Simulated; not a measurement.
Computed with an electronic-structure code (plane waves, PAW, 420 eV cutoff): PBE, scalar-relativistic, collinear spin, Γ-centred 10×10×6 mesh, 0.05 eV Gaussian smearing. The datasets are the program's generated set soft_2.

A crystal of composition XSe, relaxed at this level of theory, gives this pattern between 10° and 80°.

Cu Kα1 powder pattern (kinematic, no thermal factors).
2θ (°) (relative intensity): 24.55 (6), 25.36 (41), 28.23 (23), 35.59 (100), 44.69 (38), 45.55 (6), 50.32 (9), 51.65 (5), 52.08 (6), 53.71 (4), 57.17 (9), 58.39 (24), 65.72 (2), 69.55 (20), 70.20 (2), 71.01 (5), 72.37 (3), 75.34 (4), 76.41 (22)

**Question.** Which lattice and cell does the pattern come from?

**Answer.** Hexagonal, space group P6_3/mmc (No. 194), a = 4.052 Å, b = 4.052 Å, c = 7.247 Å, α = 90.00°, β = 90.00°, γ = 120.00°. The line positions fix the lattice at most, not the space group, and lines under 1 % of the strongest aren't listed; this is the group of the computed cell.

The calculation on XSe, where X is one element, gave:

```json
{
 "Band gap": "zero (metallic)",
 "Density of states at the Fermi level": "about 1 states/(eV·atom)",
 "Magnetic state": "antiferromagnetic",
 "Site spin moments": "X 6.92, -6.92 μB",
 "Spin moment of the cell": "0.00 μB",
 "Bader charges": "X 1.41; Se -1.41 e",
 "f electrons (orthogonalised atomic orbitals)": "X 7.22",
 "Formation energy from the elements (0 K, uncorrected)": "-1.76 eV/atom",
 "Bulk modulus (Birch–Murnaghan)": "63 GPa",
 "Pressure derivative B0′": "4.4"
}
```

Sites: X on 2a, Se on 2c.

**Question.** Which element is X?
A. Gd
B. Dy
C. Tb
D. Eu

**Answer.** A. X is Gd, so the compound is GdSe.

This is a trial structure; measured cells of the compound in the Crystallography Open Database are in space group Fm-3m (rock salt).

Without a U the 4f levels of Gd lie too near the Fermi level, so their share of the states there, and what hangs on it, is overstated. Scalar-relativistic only: spin–orbit splittings of the heavy atoms' levels are missing. The run wasn't fully tested for a lower electronic state. Site moments are of spin, integrated over atomic spheres.

Run times: 7 of the runs behind this (inputs of 4 atoms) took 83 s to 2 min of wall time each (median 98 s), on 2 threads of Arm Neoverse V2. Launch command: `dft run input.yaml --threads 2 --pin off --max-ram 2662MiB --backend cpu --events-out ev --progress --plain --runs-dir out`. The hosts were shared with other jobs. The program was a development build.
